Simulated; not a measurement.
# SnGeO$_{2}$: phonons across the zone

Method: DFT PBE, scalar-relativistic, plane waves, PAW. Plane waves to 420 eV; Γ-centred k mesh 8×8×6; fixed occupations. No spin polarisation. Phonons by linear response, acoustic sum rule imposed.

Equilibrium structure at this level:
```
CELL_PARAMETERS angstrom
3.33532 0.00000 0.00000
0.00000 3.33532 0.00000
0.00000 0.00000 6.21661
ATOMIC_POSITIONS crystal
Sn 0.50000 0.50000 0.41007
Ge 0.00000 0.00000 0.82350
O 0.00000 0.00000 0.51406
O 0.50000 0.50000 0.75237
```

It was reached by relaxing an invented guess, and it needn't be the stable form of this composition. Spin–orbit coupling is left out, which matters for heavy elements. The q mesh is coarse, so values between its points are rough. The run warned that its linear response isn't converged on this k mesh, so dielectric tensors, Born charges and infrared intensities are rough, and the frequencies may be too. No dispersion correction is applied, so modes and constants that involve weak contacts between layers, chains or molecules come out too soft.

Force constants from linear response on a 2×2×1 q mesh.

**Question.** Is the structure dynamically stable on the q mesh?

**Answer.** No: at q = (-0.500, -0.500, 0.000) a mode is imaginary, 254i cm⁻¹.

**Question.** Give the frequencies (cm⁻¹) at the zone-boundary points of high symmetry (interpolated where a point lies off the q mesh).

**Answer.**
```json
{"point": "X", "q": "0.000 0.500 0.000", "frequencies": "83i 27i 99 122 195 206 224 283 305 308 454 475"}
{"point": "M", "q": "0.500 0.500 0.000", "frequencies": "254i 254i 109 109 111 117 117 163 333 333 436 482"}
{"point": "Z", "q": "0.000 0.000 0.500", "frequencies": "227i 227i 32i 32i 9i 9 9 219 298 298 468 591"}
{"point": "R", "q": "0.000 0.500 0.500", "frequencies": "83i 27i 91 115 199 208 224 279 303 305 457 478"}
{"point": "A", "q": "0.500 0.500 0.500", "frequencies": "254i 254i 109 109 110 119 119 162 332 332 437 482"}
```

The PBE phonon run behind this took 8.5 min of wall time on one thread of Intel Xeon at 2.7 GHz, with a peak memory of 1.2 GiB. Command: `dft run input.yaml --threads 1 --pin off --max-ram 2560MiB --backend cpu --events-out ev --progress --plain --runs-dir out`. The host was shared with other jobs. The program was a development build.
